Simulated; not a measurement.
The calculation used an electronic-structure code, DFT PBE, scalar-relativistic, plane waves, PAW. Settings: cutoff 420 eV, Γ-centred meshes spaced at most about 0.3 Å⁻¹, and about 0.25 Å⁻¹ or finer for metals (2π included), Gaussian smearing. No spin polarisation.

All energies are static (0 K, no zero-point motion).

Question: Order these relaxed structures of La₂SiF₂ by energy, lowest first, with the energy over the lowest of them.
1. Space group P4/mmm (No. 123), tetragonal, a = 6.099 Å, c = 4.599 Å. Around La lie 2 F at 2.30 Å and 2 Si at 3.05 Å; Si is surrounded by 4 La at 3.05 Å; around F lie 2 La at 2.30 Å.
2. Space group I4/mmm (No. 139), tetragonal, a = 3.886 Å, c = 13.529 Å. Around La lie 4 F at 2.56 Å and 4 Si at 3.24 Å; around Si lie 8 La at 3.24 Å; F is surrounded by 4 La at 2.56 Å and 4 F at 2.75 Å.
3. Space group P4/mmm (No. 123), tetragonal, a = 3.798 Å, c = 7.034 Å. La is surrounded by 4 F at 2.58 Å and 4 Si at 3.21 Å; Si is surrounded by 8 La at 3.21 Å; F is surrounded by 4 La at 2.58 Å and 4 F at 2.69 Å.

Answer: 2 (0 meV/atom), 3 (90 meV/atom), 1 (633 meV/atom). All come from invented guesses.

Cells relaxed within their symmetry can be saddle points. Some candidate types were left out of the draw beforehand, so a known form may be missing.
